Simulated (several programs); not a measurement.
# Many methods on one cell: BiTeI (Janus 1T monolayer)

BiTeI (Janus 1T monolayer), relaxed with r2SCAN in the unnamed code, was computed with several methods. In-plane lattice: a = 4.402 Å, b = 4.402 Å, γ = 120.0°; thickness between the outer nuclei 3.76 Å. Bi is surrounded by 3 Te at 3.05 Å and 3 I at 3.27 Å; Te is surrounded by 3 Bi at 3.05 Å; I is surrounded by 3 Bi at 3.27 Å. The calculation is spin-unpolarised, and the structure need not be a phase that has been made.

```xyz
3
Lattice="4.4018 0.0000 0.0000 -2.2009 3.8121 0.0000 0.0000 0.0000 30.7953" Properties=species:S:1:pos:R:3 pbc="T T F"
Bi    0.0000    0.0000    9.1244
Te    0.0000    2.5414   10.8162
I     2.2009    1.2707    7.0594
```
Periodic in the plane only; c spans the vacuum.

Gaps and times are for a single point on this cell. Times are rough, from shared hosts (AMD EPYC 7R43 64-Core Processor; Arm Neoverse V1), and each method has its own mesh and cell size. PM6 (MOPAC), PM7 (MOPAC), GFN1-xTB (tblite), GFN2-xTB (tblite) treat a cluster of cells at its zone centre, which samples few k points: where these miss a band edge, the gap comes out too large for that reason alone. Gaps from k meshes are read at a limited set of points (mesh, symmetry points, PBE's band edges), so each method's own least gap may be somewhat smaller. xTB and the PM methods were fitted mostly to molecules, and can miss a solid's gap by electronvolts. Minimal bases can be far off for gaps. Times of the plane-wave rungs are withheld (a dash), since they come from other jobs, hosts and meshes; the meshes of hybrids and Hartree-Fock don't converge their gaps to the digits shown. GLLB-SC's gap includes the derivative discontinuity. d marks a direct gap, i an indirect one (no mark: not told apart).

| method | kind | gap (eV) | atoms computed | processor time |
| --- | --- | --- | --- | --- |
| PM6 (MOPAC) | semi-empirical | 4.98 | cluster | – |
| PM7 (MOPAC) | semi-empirical | 6.08 | cluster | – |
| GFN1-xTB (tblite) | tight binding | 2.39 | cluster | – |
| GFN2-xTB (tblite) | tight binding | 2.09 | cluster | – |
| PBE/single zeta (GPAW) | small basis | 1.44 i | 3 | – |
| light PBE (260 eV, its own mesh) | light plane-wave | 1.54 i | 3 | 8.6 s |
| LDA | semilocal | 1.41 i | 3 | – |
| PBE | semilocal | 1.52 i | 3 | – |
| r2SCAN | semilocal | 1.82 i | 3 | – |
| PBE+SOC | semilocal | 0.67 i | 3 | – |
| GLLB-SC (GPAW) | model potential | 2.57 | 3 | – |
| HSE06 | hybrid | 2.07 i | 3 | – |
| LC-ωPBE | hybrid | 6.12 i | 3 | – |
| PBE0 | hybrid | 2.68 i | 3 | – |

Against HSE06 (2.07 eV) the nearest gap at the points sampled is that of GFN2-xTB (tblite) (+0.02 eV) and the farthest that of LC-ωPBE (+4.05 eV). HSE06 is only a yardstick of convenience, and nearness to it can be luck.

Only the rows marked +SOC include spin-orbit coupling.
